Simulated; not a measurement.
Level of theory: DFT PBE, scalar-relativistic, plane waves, PAW. All cells share a 420 eV cutoff and Γ-centred k meshes spaced at most about 0.3 Å⁻¹ (2π included). No spin polarisation in the final relaxations.

Temperature and zero-point effects are left out. All come from trial cells, and lower structures may exist.

Question: Order these relaxed structures of YInC6N6 by energy, lowest first, with the energy over the lowest of them.
1.

```cif
data_structure
_symmetry_space_group_name_H-M 'Fm-3m'
_symmetry_Int_Tables_number 225
_cell_length_a 11.8057
_cell_length_b 11.8057
_cell_length_c 11.8057
_cell_angle_alpha 90.000
_cell_angle_beta 90.000
_cell_angle_gamma 90.000
_cell_volume 1645.40
loop_
_atom_site_label
_atom_site_type_symbol
_atom_site_symmetry_multiplicity
_atom_site_Wyckoff_symbol
_atom_site_fract_x
_atom_site_fract_y
_atom_site_fract_z
_atom_site_occupancy
Y1 Y 4 a 0.00000 0.00000 0.00000 1
In1 In 4 b 0.50000 0.00000 0.00000 1
C1 C 24 e 0.21282 0.00000 0.00000 1
N1 N 24 e 0.31154 0.00000 0.00000 1
```

2.

```cif
data_structure
_symmetry_space_group_name_H-M 'Fm-3m'
_symmetry_Int_Tables_number 225
_cell_length_a 11.7362
_cell_length_b 11.7362
_cell_length_c 11.7362
_cell_angle_alpha 90.000
_cell_angle_beta 90.000
_cell_angle_gamma 90.000
_cell_volume 1616.55
loop_
_atom_site_label
_atom_site_type_symbol
_atom_site_symmetry_multiplicity
_atom_site_Wyckoff_symbol
_atom_site_fract_x
_atom_site_fract_y
_atom_site_fract_z
_atom_site_occupancy
Y1 Y 4 b 0.50000 0.00000 0.00000 1
In1 In 4 a 0.00000 0.00000 0.00000 1
C1 C 24 e 0.19872 0.00000 0.00000 1
N1 N 24 e 0.29809 0.00000 0.00000 1
```

Answer: 2 (0 meV/atom), 1 (97 meV/atom). Forms: 2 Fm-3m; 1 Fm-3m. Even the lowest lies +0.09 eV/atom against the elements.

Cells relaxed within their symmetry can be saddle points. Some structure types and database cells were kept out of the candidates from the start, so a known form may be missing.

Of two of the runs behind this (PBE cell relaxation; inputs of 14 atoms), the shorter took 18 s of wall time and the longer 28 s, on one thread of AMD EPYC 9R45 (Zen 5) or Intel Xeon Platinum 8375C (Ice Lake). Launch command: `dft run input.yaml --threads 1 --pin off --max-ram 2560MiB --backend cpu --events-out ev --progress --plain --runs-dir out`. The hosts were shared, so the times are rough. The program was a development build.
